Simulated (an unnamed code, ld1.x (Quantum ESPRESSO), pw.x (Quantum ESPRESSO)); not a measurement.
## Sr: does the TM potential hold in the solid?

```json
{
 "Element": "Sr",
 "Generator": "ld1.x (Quantum ESPRESSO) 7.5",
 "Type": "norm-conserving Troullier–Martins (Kleinman–Bylander form)",
 "Functional": "PBEsol",
 "Relativity": "scalar-relativistic",
 "Frozen core": "[Kr]",
 "Valence charge": "2",
 "Reference configuration": "4d0 5s2 5p0",
 "Partial waves": "5p (bound, empty): rc 3.40 bohr; 4d (bound, empty): rc 2.35 bohr; 5s (bound): rc 2.70 bohr",
 "Local potential": "the s channel",
 "Core correction": "none"
}
```

Atomic tests: cutoffs needed: 8 Ry and 18 Ry (the cutoffs (Ry, on a coarse ladder) from which the occupation-weighted sum of valence levels, in a spherical-Bessel basis at the reference potential, stays within 10 and 1 mRy of its value at 400 Ry) The cutoffs count occupied waves only; the empty 4d level needs 18 Ry at the loose tolerance.; ghost test: no extra level below or beside the all-electron valence levels (p, d, s, f tested) (spherical-Bessel basis up to 400 Ry, 20 bohr box); largest excitation error: +351 meV (all-electron minus pseudo) for 4d1 5s0 5p0, out of 7 test configurations.

Crystal test: bcc Sr in pw.x 7.5, no spin, 10³ k-points, Fermi–Dirac smearing 0.01 Ry, cutoffs 35/140 Ry. The reference is all-electron LAPW (unnamed code) with the same functional, mesh and smearing; V0 and B0 come from Birch–Murnaghan fits to the pressures at five volumes. Errors are pseudo minus all-electron; Δ is the rms difference of the E(V) curves that follow from these fits, minima aligned, over ±6 % about the mean V0. Mesh and smearing are coarse, so the numbers serve the comparison and aren't converged zero-temperature values; the lattice is a test structure that the element need not adopt.

All-electron: a0 = 4.692 Å (V0 = 51.65 Å³/atom), B0 = 12.0 GPa.

Question: How far does the potential miss the all-electron equation of state?

Answer: mean pressure error (GPa): -0.71. The pressure does not cross zero within the volumes sampled, so no fit is given. This is a poor potential for the solid.

| V (Å³/atom) | P all-electron (GPa) | P pseudo (GPa) |
| --- | --- | --- |
| 49.066 | 0.67 | -0.21 |
| 50.357 | 0.32 | -0.47 |
| 51.648 | -0.00 | -0.71 |
| 52.939 | -0.29 | -0.92 |
| 54.230 | -0.54 | -1.11 |

Question: At the middle volume, how do free energy and pressure move when the wave cutoff is lowered (ecutrho kept at four times it)?

Answer:

| cutoff (Ry) | shift of F (meV/atom) | shift of P (GPa) |
| --- | --- | --- |
| 16 | +52.0 | -0.38 |
| 21 | +8.1 | -0.08 |
| 28 | +1.7 | -0.01 |

The run at the middle volume (47 k-points, 6 iterations) took about 5.3 s on one core of a shared host (Neoverse-V1, 32 threads, 247 GiB, load 7).
